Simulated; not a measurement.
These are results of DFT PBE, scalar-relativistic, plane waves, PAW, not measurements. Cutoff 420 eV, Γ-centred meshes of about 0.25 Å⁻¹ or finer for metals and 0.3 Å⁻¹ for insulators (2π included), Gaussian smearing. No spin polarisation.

Temperature and zero-point effects are left out.

Two relaxed structures of LaTlCl4:

A. Space group R-3m (No. 166), trigonal, a = 5.072 Å, c = 25.726 Å. Around La lie 2 Cl at 2.78 Å and 6 Cl at 3.01 Å; around Tl lie 6 Cl at 3.30 Å and 2 Cl at 3.59 Å; Cl on its first site has 1 La at 2.78 Å, 3 Tl at 3.30 Å and 3 Cl at 3.59 Å; around Cl on its second site lie 3 La at 3.01 Å, 3 Cl at 3.24 Å, 3 Cl at 3.59 Å and 1 Tl at 3.59 Å.

B. Space group P4/mmm (No. 123), tetragonal, a = 4.901 Å, c = 7.705 Å. La is surrounded by 8 Cl at 2.95 Å; Tl has 8 Cl at 3.29 Å; Cl is surrounded by 2 La at 2.95 Å, 2 Tl at 3.29 Å and 5 Cl at 3.30–3.47 Å.

Task: Which would you expect to be lower, and how large is the difference?

Result: A is lower, by 5 meV/atom. A has space group R-3m (No. 166), 31.8 Å³/atom and a gap of 3.45 eV on its mesh; B has La and Tl ordered on fluorite sites, space group P4/mmm (No. 123), 30.8 Å³/atom and a gap of 3.18 eV. Counting Cl atoms around La and Tl (those within 1.25 times the shortest such distance or 1.15 times the sum of covalent radii; a plus sign parts nearer from farther groups; the shortest distance is added where it is long for a bond), A has La 8, Tl 6+2 from 3.3 Å and B has La 8, Tl 8 from 3.3 Å. The lower one is the more open, so pressure narrows the difference. Both come from trial cells of a structure search.

These runs have no spin–orbit coupling, which can matter for Tl. Kohn–Sham gaps at this level usually fall short of measured ones. The missing spin–orbit coupling can work the other way here. With atoms moved at random, A and B came back.

Wall-clock times, where recorded: PBE cell relaxation (2 runs, 6 atoms), 78 s to 3.1 min each on one thread; PBE phonon run, 17 min on 3 threads. They ran on Intel Xeon at 2.7 GHz. Launch command of the longest: `dft run input.yaml --threads 3 --pin off --max-ram 7680MiB --backend cpu --events-out ev --progress --plain --runs-dir out`. The times give a sense of scale, and aren't a controlled comparison. The hosts were shared, and the program was a development build.
